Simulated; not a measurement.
# What a trial cell of Zr2Cl relaxes into

The calculation used DFT PBE, scalar-relativistic, plane waves, PAW. Cutoff 420 eV, Γ-centred k mesh, Gaussian smearing, no spin polarisation in the final step.

Zr2Cl was placed on the sites of a reported YCd2 cell (P-3m1, No. 164), with Cl in place of Y, Zr in place of Cd, at a guessed volume.

```
Zr Cl
1.0
     4.50339    0.00000    0.00000
    -2.25169    3.90005    0.00000
     0.00000    0.00000    3.22949
Zr Cl
2 1
Direct
  0.33333 0.66667 0.47830
  0.66667 0.33333 0.52170
  0.00000 0.00000 0.00000
```

Steps on the 6×6×6 mesh (3 atoms). 10 of 10 steps are shown, and the free energy counts from the last. Trial steps that were taken back and renewals of the plane-wave basis can be among the rows.

```tsv
step	ΔF (meV/atom)	V (Å³/atom)	P (GPa)	largest force component (eV/Å)
1	834.1	18.91	9.84	0.262
2	647.1	20.09	5.47	0.198
3	553.4	21.38	2.56	0.334
4	444.4	22.09	0.66	1.153
5	277.4	22.45	-1.09	1.566
6	95.7	22.38	-2.12	1.151
7	7.0	21.72	-0.61	0.052
8	2.3	21.35	0.50	0.189
9	0.6	21.50	-0.01	0.030
10	0.0	21.50	0.01	0.030
```

A final relaxation ran on a 12×12×16 mesh. The relaxed crystal, P-3m1 (No. 164):

```
Zr Cl
1.0
     4.91871    0.00000    0.00000
    -2.45936    4.25973    0.00000
     0.00000    0.00000    3.07880
Zr Cl
2 1
Direct
  0.33333 0.66667 0.20723
  0.66667 0.33333 0.79277
  0.00000 0.00000 0.00000
```

```json
{
  "Volume per atom": "21.50 Å³",
  "Density": "5.61 g/cm³",
  "Energy over the elements": "0.00 eV/atom",
  "Gap on the 12×12×16 mesh": "0 eV (a metal)"
}
```

Energies over the elements count from the elements' standard structures at the same level (Cl₂ as a molecule), with no empirical corrections.

The final run used a 12×12×16 mesh on its 3-atom cell and 0.10 eV smearing. The k mesh leaves about 4 meV/atom of noise in metals.

A structure relaxed within its symmetry needn't be a true minimum.

Cost: 3 runs of about 0.65 core-minutes in all, on AMD EPYC 9R45 (Zen 5) (shared hosts).